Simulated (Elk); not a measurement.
## From one compound to its isoelectronic neighbours

In a virtual crystal each site holds one averaged atom with a fractional nuclear charge, a model of a random alloy or of doping without local disorder.

The cell is held:

```
cell (Å)
  3.3077 0.0000 0.0000
  0.0000 3.3077 0.0000
  0.0000 0.0000 3.3077
atom  nuclear charge  fractional position
  1  48.60  0.0000 0.0000 0.0000
  2  46.40  0.5000 0.5000 0.5000
```

This is a prototype cell at a chosen volume, and whether it is the ground state is a separate question.

All numbers are PBEsol results (scalar-relativistic) from Elk 11.2.3 (with local patches), with a Γ-centred 10×10×10 k mesh, Fermi–Dirac smearing of 0.054 eV, R·Kmax = 7.5, lmax = 8, sphere radii Z=48.60 2.40, Z=46.40 2.40 bohr, no spin polarisation. Methods: all-electron APW+lo with Dirac cores.

Elk's basis wasn't converged run by run.

Atoms 1, 2 change charge, one up and one down. A fractional atom takes the basis of the next heavier element. N(EF) comes from the interpolated density of states, gaps from the mesh and a band path.

```
                     charges  gap (eV)  N(EF), interpolated DOS (states/eV/atom)  sphere electrons − Z, atom 1  interstitial electrons
46.10 (Pd–Ag), 48.90 (Cd–In)      0.00                                      0.37                        -1.430                       ?
46.60 (Pd–Ag), 48.40 (Cd–In)      0.00                                      0.28                             ?                   3.348
47.10 (Ag–Cd), 47.90 (Ag–Cd)      0.00                                      0.25                        -1.523                   3.253
47.60 (Ag–Cd), 47.40 (Ag–Cd)      0.00                                      0.25                        -1.641                   3.230
48.10 (Cd–In), 46.90 (Pd–Ag)      0.00                                      0.26                        -1.794                   3.283
48.60 (Cd–In), 46.40 (Pd–Ag)      0.00                                      0.30                        -1.964                   3.402
```

Problem. Fill in "interstitial electrons" for the row "46.10 (Pd–Ag), 48.90 (Cd–In)".

Solution. 3.494.

Problem. Fill in "sphere electrons − Z, atom 1" for the row "46.60 (Pd–Ag), 48.40 (Cd–In)".

Solution. -1.453.

Run times: 6 timed runs behind this (inputs of 2 atoms) needed 23 to 30 s of wall time each (median 24 s), on one thread of Arm Neoverse V2. Launch command: `OMP_NUM_THREADS=1 elk`. The hosts were shared with other jobs.
